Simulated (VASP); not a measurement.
Crystal: GaF.

```
CELL_PARAMETERS angstrom
0.00000 2.57696 2.57696
2.57696 0.00000 2.57696
2.57696 2.57696 0.00000
ATOMIC_POSITIONS crystal
Ga 0.25000 0.25000 0.25000
F 0.00000 0.00000 0.00000
```

The cell was built by a generator and needn't be a form met in nature.

```yaml
Program: VASP 6.6.1
Task: relaxation of cell and atoms
Functional: RPBE
Dispersion: D3
Potentials_or_basis: VASP PAW PBE potentials, release 64 (Ga_d, F)
Cutoff: 600 eV
k_mesh: 9 × 9 × 9
Occupations: fermi-dirac, width 0.05 eV
Spin: no spin polarisation
```

At the start: pressure 16.7 GPa; volume 17.11 Å³/atom.

Q: Where does the relaxation end?

A: Over 6 steps the energy falls by 402.9 meV/atom and the volume is 25.03 Å³/atom (+46.3 %); space group F-43m (No. 216, to 0.05 Å).

The path:
| step | energy change (eV) | largest force (eV/Å) | pressure (GPa) | volume (Å³) |
| --- | --- | --- | --- | --- |
| 1 | 0.0000 | 0.0000 | 16.65 | 34.23 |
| 2 | -0.6308 | 0.0000 | 5.09 | 43.81 |
| 3 | -0.7971 | 0.0000 | -1.50 | 51.81 |
| 4 | -0.8053 | 0.0000 | 0.49 | 49.66 |
| 5 | -0.8058 | 0.0000 | -0.08 | 50.17 |
| 6 | -0.8059 | 0.0000 | 0.02 | 50.07 |

Final structure:
```
CELL_PARAMETERS angstrom
0.00000 2.92534 2.92534
2.92534 0.00000 2.92534
2.92534 2.92534 0.00000
ATOMIC_POSITIONS crystal
Ga 0.25000 0.25000 0.25000
F 0.00000 0.00000 0.00000
```

Caveat: the volume moved by over 15 % at a fixed basis, so the end points are rough; the PAW data sets were made with another functional, which shifts forces and pressure a little.

Timing: the RPBE+D3 cell relaxation behind this (2 atoms in its input) took 1.7 min on one MPI rank of AMD EPYC 7R13 (Zen 3). Launch command: `mpirun -np 1 vasp_std > vasp.out`. The host was shared, so the time is rough.
